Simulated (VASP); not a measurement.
A run of VASP 6.6.1:

The input INCAR:

```
SYSTEM = GaN
ALGO = Fast
EDIFF = 1E-7
ENCUT = 520
ISIF = 2
ISMEAR = 0
LASPH = .TRUE.
LCHARG = .FALSE.
LREAL = .FALSE.
LWAVE = .FALSE.
NBANDS = 26
NELM = 100
PREC = Accurate
SIGMA = 0.02
```

File KPOINTS:

```
k-points
0
G
  8 6 10
  0 0 0
```

File POSCAR:

```
GaN
1.0
    3.3459859248      0.0000000000      0.0000000000
    0.0000000000      4.7319387393      0.0000000000
    0.0000000000      0.0000000000      3.0020321529
Ga N
2 2
Direct
    0.0000000000      0.0000000000      0.0000000000
    0.5000000000      0.5000000000      0.5000031000
    0.5000000000      0.2500000000      0.0000000000
    0.0000000000      0.7500000000      0.5000031000
```

Potentials or basis: VASP PAW LDA potentials, release 64 (Ga_d, N).

The run is started by

```bash
$ cat potpaw_LDA.64/Ga_d/POTCAR potpaw_LDA.64/N/POTCAR > POTCAR
$ mpirun -np 1 vasp_std > vasp.out
```

Hardware: 1 thread of Intel(R) Xeon(R) Platinum 8488C (Sapphire Rapids), with other jobs on the host.

Task: How long does it take, and how much memory?

Result: Wall time 95 s on 1 thread of Intel(R) Xeon(R) Platinum 8488C (Sapphire Rapids), with other jobs on the host, peak memory 0.23 GiB. Counts: scf iterations 16, k points 120.
